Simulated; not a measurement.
# Notes on GeMo₃

```
Mo Ge
1.0
     4.94929    0.00000    0.00000
     0.00000    4.94929    0.00000
     0.00000    0.00000    4.94929
Mo Ge
6 2
Cartesian
  1.2373 0.0000 2.4746
  2.4746 3.7120 0.0000
  3.7120 0.0000 2.4746
  2.4746 1.2373 0.0000
  0.0000 2.4746 3.7120
  0.0000 2.4746 1.2373
  0.0000 0.0000 0.0000
  2.4746 2.4746 2.4746
```

Method: r2SCAN, no spin polarisation; PAW, plane waves to 500 eV, 5×5×5 Γ-centred mesh, methfessel-paxton occupations (width 0.0658 eV), atoms fixed.

**Question.** Describe some of the short contacts.

**Answer.** Mo–Mo at 2.47 Å: least valence density 0.60 e/Å³ and ELF 0.31 there. Mo–Ge at 2.77 Å: least valence density 0.30 e/Å³ and ELF 0.28 there. These are pseudo-fields; inside the PAW spheres they differ from the all-electron ones.

**Question.** What does the stress say?

**Answer.** The pressure is -3.1 GPa (compression positive), so with the atoms held at these fractions the cell would first shrink.

**Question.** What is the formation energy?

**Answer.** -0.16 eV an atom against the elements' usual phases (free molecules for gases, crystals otherwise, with no correction for O₂ or N₂), so it is bound against them; other compounds may still compete. Relaxing would lower it.

**Question.** Which element gives electrons and which takes them?

**Answer.** Bader charges in e: Ge -0.63, Mo +0.21. In the mean Mo gives up most and Ge takes most, against the order of Pauling's electronegativities.

**Question.** Metal or insulator?

**Answer.** It is a metal, with about 3.8 states/eV a cell as the mean within 0.25 eV of the Fermi level, mostly Mo d (89 %).

Origin: a known structure type with other elements, at an estimated volume, so it need not be a known compound.

Timing: the run behind this (8 atoms in its input) needed 77 s on one thread (processor not recorded). The program was a development build.
